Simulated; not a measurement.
An ordered 8-atom cell of In4P3N on the wurtzite lattice (P3m1), relaxed with r2SCAN. Space group P3m1 (No. 156), trigonal; conventional cell a = 4.020 Å, c = 13.194 Å, 23.08 Å³ an atom. N is surrounded by 4 In at 2.17–2.38 Å; P is surrounded by 4 In at 2.51–2.55 Å; P is surrounded by 4 In at 2.50–2.56 Å; In is surrounded by 1 N at 2.17 Å and 3 P at 2.51 Å; In is surrounded by 4 P at 2.50–2.55 Å; In is surrounded by 4 P at 2.51–2.55 Å; In is surrounded by 3 N at 2.38 Å and 1 P at 2.56 Å.

```cif
data_structure
_symmetry_space_group_name_H-M 'P 1'
_symmetry_Int_Tables_number 1
_cell_length_a 4.0200
_cell_length_b 4.0200
_cell_length_c 13.1941
_cell_angle_alpha 90.000
_cell_angle_beta 90.000
_cell_angle_gamma 120.000
_cell_volume 184.66
loop_
_atom_site_label
_atom_site_type_symbol
_atom_site_fract_x
_atom_site_fract_y
_atom_site_fract_z
_atom_site_occupancy
N1 N 0.66667 0.33333 0.00047 1
P1 P 0.66667 0.33333 0.49882 1
P2 P 0.33333 0.66667 0.76360 1
P3 P 0.33333 0.66667 0.23453 1
In1 In 0.66667 0.33333 0.83614 1
In2 In 0.66667 0.33333 0.30540 1
In3 In 0.33333 0.66667 0.57067 1
In4 In 0.33333 0.66667 0.04039 1
```

The questions ask for values computed with an electronic-structure code on this geometry. Note: simulated data, non-magnetic, for a generated structure that need not be the stable one.

Given (12×12×2 mesh): PBE gives no gap: the lowest nominally empty band dips 0.06 eV below the top of the last filled one (its bottom at Γ–M (0.17 of the way from Γ), the top at Γ), so the cell is a metal or semimetal at this level.

Task: What does PBE+SOC give for the gap (12×12×2 mesh)?

Result: With PBE+SOC the bands overlap by 0.04 eV (counted from 1, band 72 peaks at A and band 73 bottoms out at Γ–M (0.17 of the way from Γ)): no gap.

Task: What does r2SCAN give for the gap (12×12×2 mesh)?

Result: r2SCAN gives a gap of zero: filled and empty bands touch at Γ.

Task: What do these levels agree on?

Result: No level opens a gap, but no hybrid is among them, and semilocal functionals can close a real gap.

Only the levels marked +SOC include spin-orbit coupling.

Timing: 5 timed runs behind this (inputs of 8 atoms) needed 15 to 93 s of wall time each (median 40 s), on 4 threads of Arm Neoverse V2. For example: PBE band structure, 15 s; r2SCAN single point, 21 s; r2SCAN relaxation, 40 s; PBE relaxation, 58 s. Launch command: `dft run input.yaml --threads 4 --pin off --max-ram 6451MiB --backend cpu --events-out ev --progress --plain --runs-dir out`. The times give a sense of scale, and aren't a controlled comparison. The hosts were shared with other jobs. The program was a development build.
